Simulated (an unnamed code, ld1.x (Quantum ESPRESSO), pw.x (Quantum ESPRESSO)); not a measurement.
Equation-of-state test of one TM potential (K)

ld1.x (Quantum ESPRESSO) 7.5 input, shortened:

```
&input
   title='K', zed=19., rel=1, dft='PW', iswitch=3,
   config='[Ar] 3d-2 4s1 4p0'
 /
 &inputp
   pseudotype=2, tm=.true., lloc=0,
   nlcc=.false.
 /
3
4P  2  1   0.00   0.00  4.15  4.15  0.0
3D  3  2  -2.00   0.20  3.65  3.65  0.0
4S  1  0   1.00   0.00  2.75  2.75  0.0
 &test
   configts(1)='4s1 4p0'
 /
```

Atomic tests: cutoffs needed: 6 Ry and 10 Ry (the cutoffs (Ry, on a coarse ladder) from which the occupation-weighted sum of valence levels, in a spherical-Bessel basis at the reference potential, stays within 10 and 1 mRy of its value at 400 Ry); ghost test: no extra level below or beside the all-electron valence levels (p, d, s, f tested) (spherical-Bessel basis up to 400 Ry, 20 bohr box); largest excitation error: +52 meV (all-electron minus pseudo) for 4s0 4p1, out of 2 test configurations.

Crystal test: fcc K in pw.x 7.5, no spin, 9³ k-points, Fermi–Dirac smearing 0.01 Ry, cutoffs 35/140 Ry. The reference is all-electron LAPW (unnamed code) with the same functional, mesh and smearing; V0 and B0 come from Birch–Murnaghan fits to the pressures at five volumes. Errors are pseudo minus all-electron; Δ is the rms difference of the E(V) curves that follow from these fits, minima aligned, over ±6 % about the mean V0. Mesh and smearing are coarse, so the numbers serve the comparison and aren't converged zero-temperature values; the lattice is a test structure that the element need not adopt.

All-electron: a0 = 6.368 Å (V0 = 64.55 Å³/atom), B0 = 4.4 GPa.

Q: How far does the potential miss the all-electron equation of state?

A: mean pressure error (GPa): -0.27. The pressure does not cross zero within the volumes sampled, so no fit is given. This is a poor potential for the solid. The logarithmic derivative shows an extra or strongly shifted pseudo pole above the reference energy (s near 1.51 Ry).

```tsv
V (Å³/atom)	P all-electron (GPa)	P pseudo (GPa)
61.457	0.23	-0.11
63.075	0.10	-0.20
64.692	-0.01	-0.28
66.309	-0.11	-0.35
67.927	-0.20	-0.42
```

Q: At the middle volume, how do free energy and pressure move when the wave cutoff is lowered (ecutrho kept at four times it)?

A:

| cutoff (Ry) | shift of F (meV/atom) | shift of P (GPa) |
| --- | --- | --- |
| 16 | +3.9 | -0.02 |
| 21 | +0.9 | -0.00 |
| 28 | +0.5 | -0.00 |

The run at the middle volume (35 k-points, 6 iterations) took about 6.8 s on one core of a shared host (Neoverse-V1, 32 threads, 247 GiB, load 32).
